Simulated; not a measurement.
Input

```yaml
crystal:
  lattice:
    - [5.7138984743, 0.0, 0.0]
    - [-2.8569492371, 4.9483812334, 0.0]
    - [0.0, 0.0, 3.5026197647]
  atoms:
    - { symbol: "Y", position: [0.0, 0.0, 0.0], spin: 1.0 }
    - { symbol: "Y", position: [0.3333333333, 0.6666666667, 0.5], spin: 1.0 }
    - { symbol: "Y", position: [0.6666666667, 0.3333333333, 0.5], spin: 1.0 }
hamiltonian:
  xc: pbe
  pseudopotentials:
    kind: paw
    paw:
      "Y": "pseudopotentials/Y.paw"
basis:
  ecutwfc: 420
  fft_grid_basis: typed
kpoints:
  mp_grid: { grid: [7, 7, 9], shift: [0, 0, 0] }
magnetization:
  spin_polarized: true
scf:
  occupations: { method: fermi_dirac, width: 0.05 }
relax:
  max_steps: 60
  f_tol: 0.01
  cell: {}
output:
  write_density: true
  write_potential: true
  elf: true
  volumetric_format: npy
```

Terminal output

```
Engine: dft, aarch64-unknown-linux-gnu
Pseudopotentials: kind: paw
Pseudopotential: Y, paw, valence charge 11, recommended cutoff 420 eV (normal) 
Functional definition: PBE
  parameter kappa = 0.804
  parameter beta = 0.06672455060314922
  exchange = pbe_x(kappa = kappa, mu = beta*pi^2/3)
  correlation = pbe_c(beta = beta)
Crystal: 3 atoms, lattice volume = 99.035 Å³
Basis set: ecut = 420 eV, 1907 PW (Γ), exchange–correlation on 80×80×48 points (8 copies of the dense FFT grid, shifted against one another)
Bands: 22, of which v1, the nominal top of the filled ones, is band 17 counted from 1 (16 counted from 0)
Symmetry: 24 space group operations
Space group: P6/mmm (ITA 191), of the structure as read, at distance tolerance 4.6e-5 Å
Magnetic group: BNS 191.233 (UNI 1463), of the structure as read, at distance tolerance 4.6e-5 Å
k-points: 40 of 441
Non-local potential: Y, projectors of the file, l = 0: 3, l = 1: 2, l = 2: 2, l = 3: 1
PAW form: soft (Blöchl's): semilocal exchange-correlation on the pseudo side does not see the compensation charge
PAW one-centre angular grid: Y, 590 points (default); XC on 64 Gauss nodes
Initial density: superposition of atomic densities (chi_scale 0.1, normalization cell)
Starting moments: Σ|m| = 3 μB on 3 of 3 sites
Initial wavefunctions: pseudopotential atomic-orbital guess
Functional: x = pbe(κ = 0.804, μ = 0.2195149727645171), c = pbe(β = 0.06672455060314922)
iter 1 solved again at ethr=9.38e-4 eV; its pass at ethr=3.10e-3 eV (dr2=3.09e-1 eV) is discarded
SCF iter   1: F=—  HF=-11545.484285 eV  |F-HF|=—  |Δ(HF+E_count)|=         —  Δρ=1.57e-2 (↑1.57e-2 ↓7.54e-3)  dr2=3.07e-1  dr2_m=9.25e-2  M=2.022 μB ∫|m|=2.022 μB  β_m=0.30  ethr=9.38e-4  ⟨swp⟩=1.0  Hψ=8948  notcnv=0
Mixer restart at iter 1: flushing history
spin=Collinear: Kerker preconditioning applied to the charge; magnetization (m = ρ↑ − ρ↓) channel mixes plain (no charge-response kernel on spin).
SCF iter   2: F=—  HF=-11545.614440 eV  |F-HF|=—  |Δ(HF+E_count)|=   1.30e-1  Δρ=1.20e-2 (↑1.20e-2 ↓5.79e-3)  dr2=1.98e-1  dr2_m=5.23e-2  M=1.918 μB ∫|m|=1.918 μB  β_m=0.64  ethr=9.30e-4  ⟨swp⟩=1.1  Hψ=1774  notcnv=0
SCF iter   3: F=—  HF=-11545.800723 eV  |F-HF|=—  |Δ(HF+E_count)|=         —  Δρ=2.05e-3 (↑2.05e-3 ↓1.98e-3)  dr2=4.58e-3  dr2_m=2.57e-3  M=1.313 μB ∫|m|=1.313 μB  β_m=0.65  ethr=5.99e-4  ⟨swp⟩=3.0  Hψ=3455  notcnv=0
Mixer restart at iter 3: flushing history
...
basis re-selected at this cell: Δ(F+E_penalty+E_count) = +3.523e-5 eV, ΔP = +0.000 GPa vs the last step (what re-selecting the basis moved, of the pressure what is left beyond the Pulay correction that the steps carried, after the strain that the cell walked since its last selection, with what the two solves' SCF thresholds leave and, on support functions, any second-order correction that the steps lacked; it is no measure of the basis error at this ecutwfc). This SCF's stress stands 1.24e-3 GPa from its target on what of the cell is left free (relax.cell.stress_tol is 5.00e-2 GPa) and its largest allowed force component is 1.23e-16 eV/Å (relax.f_tol is 1.00e-2 eV/Å): within both
SCF converged after 4 iterations
Magnetization: -0.0000 μB (16.5000 up, 16.5000 down)
Absolute magnetization: 0.0000 μB (∫|ρ↑−ρ↓|, with the PAW one-centre terms)
Spin contamination: 0.0000 ħ² per cell (⟨S²⟩ above its minimum at these occupations)
Per-site moments (μB) at R_I (Å): [(-1.0576001016463067e-5, 1.4572397572744953), (-6.814801019033054e-6, 1.3434380213189634), (-6.814801019033057e-6, 1.3434380213189634)]
Free energy (F): -11545.840716 eV
Harris-Foulkes:  -11545.840716 eV  (|F-HF|=3.64e-12)
Internal energy: -11545.791626 eV  (E = F + TS)
E sigma→0 (E₀):  -11545.816171 eV
Entropy (-TS):   -0.049090 eV (-16.363 meV/atom)
Fermi energy:    9.411611 eV
--- Per-component energies (eV) ---
  E_band       = -361.560556
  E_kinetic    = 914.083389
  E_local      = -1836.403384  (includes V_loc(G=0)·N_el)
  E_nonlocal   = 150.511057
  E_hartree    = 582.936889
  E_xc         = -518.895705
  E_vxc        = -595.742758  (∫ρ·V_xc dr)
  E_paw        = -8476.134375  (= ΣΔE_a)
  E_vpaw       = -159.882653  (= ΣTr[D̂ρ^β])
  E_aug_tail   = 0.000009  (compensation charges beyond the density's cutoff)
  E_ewald      = -2361.889505
  E_smearing   = -0.049090  (= −TS)
  E_closure    = 0.000000  (closes the sum)
  Σ components = -11545.840716   (vs F -11545.840716, Δ=0.00e0)
--- Forces (eV/Å), atoms counted from 1 ---
  atom   1  Y      0.00000000    -0.00000000     0.00000000
  atom   2  Y     -0.00000000    -0.00000000     0.00000000
  atom   3  Y      0.00000000     0.00000000    -0.00000000
  max |Σ_I F_I| component: 4.63e-18 eV/Å
--- Stress (GPa, compression-positive) ---
        0.001241      -0.000000      -0.000000
        0.000000       0.001241      -0.000000
       -0.000000      -0.000000       0.000511
  P = ⅓ Tr σ = 0.0010 GPa (0.010 kbar)
--- Band table (eV; the first three rows and the last of 80) ---
  k-point 0 ↑: bands = ["-33.2181", "-33.1072", "-33.1031", "-13.4262", "-13.4262", "-13.2117", "-13.2117", "-13.0723", "-12.9403", "-12.8748", "-12.8707", "-12.8707", "4.8229", "8.4205", "9.4908", "9.4908", "9.5454", "9.5454", "9.9105", "11.1774", "11.8211", "11.8211"]
  k-point 1 ↑: bands = ["-33.2141", "-33.1044", "-33.1011", "-13.4210", "-13.4210", "-13.1997", "-13.1997", "-13.1117", "-12.9782", "-12.9190", "-12.8750", "-12.8750", "5.0289", "8.6161", "9.3902", "9.3902", "9.4058", "9.4058", "10.2445", "11.3994", "11.6325", "11.6325"]
  k-point 2 ↑: bands = ["-33.2038", "-33.0970", "-33.0959", "-13.4079", "-13.4079", "-13.2098", "-13.1670", "-13.1670", "-13.0729", "-13.0290", "-12.8880", "-12.8880", "5.6075", "9.0128", "9.0128", "9.0224", "9.1901", "9.1901", "11.2113", "11.5037", "11.5037", "11.8004"]
  k-point 39 ↓: bands = ["-33.1431", "-33.1245", "-33.0868", "-13.5078", "-13.3767", "-13.3340", "-13.2141", "-13.1812", "-13.0931", "-13.0517", "-13.0333", "-12.8731", "7.7424", "8.3169", "8.8062", "9.1345", "9.1781", "9.2685", "10.3128", "10.8712", "11.1968", "11.4286"]
--- Relaxed structure (4 steps of the walk, 4 accepted, 1 SCFs on fresh bases) ---
  F+E_penalty+E_count = -11545.84071573 eV   max|allowed force component| = 1.234e-16 eV/Å   (the final SCF, on the basis selected at the relaxed cell)
  cell:  # Å, volume = 97.3523 Å³
    - [5.640976750895142, -2.8499109769908376e-11, -4.412620131260389e-19]
    - [-2.8204883754228898, 4.885229168446846, 2.206310065610914e-19]
    - [-2.704936140424149e-19, 1.9440584936350057e-33, 3.5327024418775643]
  atoms:
    - { symbol: Y, position: [1.075376866415734e-34, 2.5946935689203035e-35, 0.0] }
    - { symbol: Y, position: [0.3333333333333333, 0.6666666666666666, 0.5000000000000001] }
    - { symbol: Y, position: [0.6666666666666665, 0.33333333333333337, 0.5000000000000001] }
```

Time and hardware: a run of the PBE relaxation behind this (3 atoms in its input) took 39 s on 2 threads of Arm Neoverse V1, with a peak memory of 0.43 GiB. Command: `dft run input.yaml --threads 2 --pin off --max-ram 6144MiB --backend cpu --events-out ev --progress --plain --runs-dir out`. The host was shared with other jobs. The program was a development build.
